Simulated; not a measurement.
Energy ranking of ScIn₂N₃ structures

Method: DFT PBE, scalar-relativistic, plane waves, PAW. All cells share a 420 eV cutoff and Γ-centred k meshes spaced at most about 0.3 Å⁻¹ (about 0.25 or finer for metals, 2π included). Spin is collinear in cells that carry moments; the others ran without spin or lost their moments.

The zero of energy is the elements' standard structures at the same level (N₂ as a molecule); no fitted shifts are applied.

All energies are static (0 K, no zero-point motion). Only the structures computed here compete, so a lower one can exist. The zero gap of P-4m2 may come from the functional, which often closes small gaps. The magnetic state reached may not be the lowest.

Invented guesses were relaxed alike, and ends that match in structure, energy and magnetic state were merged. ΔE counts from the first row. Coordination counts N atoms around In and Sc (those within 1.25 times the shortest such distance or 1.15 times the sum of covalent radii; a plus sign parts nearer from farther groups; the shortest distance is added where it is long for a bond). The ends were matched against large subsets of the Crystallography Open Database and the Materials Project, so a missing match doesn't prove that a structure is unreported.

```tsv
#	reached from	type and space group	atoms	Å³/atom	coordination	ΔE (meV/atom)	gap on mesh (eV)	moments	in databases
1	Ti2CuSb3 type (P-4m2)	P-4m2 (No. 115)	6	14.8	Sc 4, In 4+1	0	0.00	none	no match
2	Li3Tl2Cd type (P4/mmm)	P4/mmm (No. 123)	6	12.4	Sc 8, In 8 from 2.5 Å	532	0.00	none	no match
3	LuCo3B2 type (P6/mmm)	P6/mmm (No. 191)	6	14.8	Sc 12 from 3.3 Å, In 6	894	0.00	none	no match
4	random cell	P6/mmm (No. 191)	6	22.4	Sc 12 from 3.8 Å, In 3	1536	0.00	opposed, 0.4 μB	no match
5	random cell	P6/mmm (No. 191)	6	18.7	Sc 14+12 from 5.1 Å, In 1	1904	0.00	parallel, 0.2 μB	no match
```

The lowest: Space group P-4m2 (No. 115), tetragonal, a = 3.150 Å, c = 8.949 Å. Sc is surrounded by 4 N at 2.23 Å; In is surrounded by 4 N at 2.23 Å and 1 N at 2.43 Å; N on a site of symmetry 2mm is surrounded by 4 In at 2.23 Å and 1 In at 2.43 Å; around N on a site of symmetry -4m2 lie 4 Sc at 2.23 Å. Its energy over the elements is +0.01 eV/atom. The formation energy is too near zero to say whether this cell lies below the elements. An observed structure of this formula, if there is one, may be missing.

```cif
data_structure
_symmetry_space_group_name_H-M 'P-4m2'
_symmetry_Int_Tables_number 115
_cell_length_a 3.1503
_cell_length_b 3.1503
_cell_length_c 8.9494
_cell_angle_alpha 90.000
_cell_angle_beta 90.000
_cell_angle_gamma 90.000
_cell_volume 88.81
loop_
_atom_site_label
_atom_site_type_symbol
_atom_site_symmetry_multiplicity
_atom_site_Wyckoff_symbol
_atom_site_fract_x
_atom_site_fract_y
_atom_site_fract_z
_atom_site_occupancy
Sc1 Sc 1 a 0.00000 0.00000 0.00000 1
In1 In 2 g 0.50000 0.00000 0.36307 1
N1 N 2 g 0.50000 0.00000 0.63445 1
N2 N 1 b 0.50000 0.50000 0.00000 1
```

The second: Space group P4/mmm (No. 123), tetragonal, a = 2.921 Å, c = 8.715 Å. Around Sc lie 8 N at 2.44 Å, 2 In at 2.89 Å and 4 Sc at 2.92 Å; around In lie 8 N at 2.53–2.61 Å, 1 Sc at 2.89 Å and 5 In at 2.92–2.94 Å; N on a site of symmetry 4mm is surrounded by 4 Sc at 2.44 Å, 1 N at 2.60 Å, 4 In at 2.61 Å and 5 N at 2.92–3.06 Å; N on a site of symmetry 4/mmm has 8 In at 2.53 Å and 6 N at 2.92–3.06 Å. Counting N atoms around In and Sc, the first has Sc 4, In 4+1 and the second has Sc 8, In 8 from 2.5 Å. Cells relaxed within their symmetry can be saddle points.

```xyz
6
Lattice="2.9213 0.0000 0.0000 0.0000 2.9213 0.0000 0.0000 0.0000 8.7146" Properties=species:S:1:pos:R:3 pbc="T T T"
Sc    1.4606    1.4606    0.0000
In    1.4606    1.4606    2.8891
In    1.4606    1.4606    5.8254
N     0.0000    0.0000    7.4167
N     0.0000    0.0000    1.2978
N     0.0000    0.0000    4.3573
```

Some candidate types were left out of the draw beforehand, so a known form may be missing.
